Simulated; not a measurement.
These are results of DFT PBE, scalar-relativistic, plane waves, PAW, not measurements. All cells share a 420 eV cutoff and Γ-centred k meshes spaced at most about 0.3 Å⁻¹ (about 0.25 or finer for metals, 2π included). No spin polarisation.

Temperature and zero-point effects are left out.

Compare these two cells of HfSc2N2, each relaxed at this level.

A.

```xyz
5
Lattice="3.5827 0.0000 0.0000 -1.7914 3.1027 0.0000 0.0000 0.0000 7.3263" Properties=species:S:1:pos:R:3 pbc="T T T"
Hf    0.0000    0.0000    0.0000
Sc    0.0000    2.0685    2.5233
Sc    1.7914    1.0342    4.8030
N     0.0000    2.0685    4.8213
N     1.7914    1.0342    2.5050
```

B.

```xyz
5
Lattice="-1.7821 1.7821 5.3259 1.7821 -1.7821 5.3259 1.7821 1.7821 -5.3259" Properties=species:S:1:pos:R:3 pbc="T T T"
Hf    0.0000    0.0000    0.0000
Sc    0.0000    1.7821    2.6630
Sc    1.7821    0.0000    2.6630
N     0.0000    0.0000    4.0175
N     0.0000    0.0000    6.6343
```

Task: Which is lower in energy, and by how much?

Result: A is lower, by 0.56 eV/atom. A has space group P-3m1 (No. 164), 16.3 Å³/atom and no gap on its mesh; B has the ThCr2Si2 type, space group I4/mmm (No. 139), 13.5 Å³/atom and no gap. Counting N atoms around Hf and Sc (those within 1.25 times the shortest such distance or 1.15 times the sum of covalent radii; a plus sign parts nearer from farther groups; the shortest distance is added where it is long for a bond), A has Hf 6 from 3.2 Å, Sc 3+1 and B has Hf 8, Sc 4. The lower one is the more open, so pressure narrows the difference. Both come from invented guesses.

Spin–orbit coupling, which can matter for Hf, is left out. Cells relaxed within their symmetry can be saddle points.
